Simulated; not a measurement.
The calculation used DFT PBE, scalar-relativistic, plane waves, PAW. Several structures of Ta2Si2O were relaxed, and the powder pattern of one of them was computed from 10° to 70° in 2θ (λ = 1.5406 Å; lines under 1 % are left out).

Cu Kα1 powder pattern (kinematic, no thermal factors).
2θ (°) (relative intensity): 21.86 (24), 24.33 (19), 25.11 (11), 28.60 (100), 36.75 (23), 37.89 (61), 41.37 (40), 43.29 (40), 44.57 (23), 44.70 (24), 45.03 (22), 50.29 (6), 51.54 (6), 57.95 (2), 58.05 (18), 59.20 (12), 61.28 (13), 62.53 (24), 64.96 (15), 66.71 (8), 66.94 (11), 68.12 (6), 69.33 (9)

Task: Which structure gives it?
A.

Space group Immm (No. 71). a = 4.051 Å, b = 4.887 Å, c = 7.311 Å, α = 90.00°, β = 90.00°, γ = 90.00°
```tsv
atom	site	symmetry	x	y	z
Ta	4j	mm2	0.0000	0.5000	0.1872
Si	4h	m2m	0.5000	0.7486	0.0000
O	2a	mmm	0.0000	0.0000	0.0000
```

B.

Space group P6/mmm (No. 191). a = 4.008 Å, b = 4.008 Å, c = 6.661 Å, α = 90.00°, β = 90.00°, γ = 120.00°
| atom | site | symmetry | x | y | z |
| --- | --- | --- | --- | --- | --- |
| Ta | 2e | 6mm | 0.0000 | 0.0000 | 0.7098 |
| Si | 2d | -6m2 | 0.3333 | 0.6667 | 0.5000 |
| O | 1a | 6/mmm | 0.0000 | 0.0000 | 0.0000 |

C.

Space group R-3m:H (No. 166). a = 3.407 Å, b = 3.407 Å, c = 21.432 Å, α = 90.00°, β = 90.00°, γ = 120.00°
| atom | site | symmetry | x | y | z |
| --- | --- | --- | --- | --- | --- |
| Ta | 6c | 3m | 0.6667 | 0.3333 | 0.0630 |
| Si | 6c | 3m | 0.0000 | 0.0000 | 0.1372 |
| O | 3a | -3m | 0.0000 | 0.0000 | 0.0000 |

Result: A. Its strongest line, at 2θ = 28.60°, has d = λ/(2 sin θ) = 3.119 Å and is the (1 1 0) reflection of the conventional Immm cell with a = 4.051 Å, b = 4.887 Å, c = 7.311 Å. The others have their strongest lines at 25.6° (B); 31.4° (C).

The cells needn't be stable.
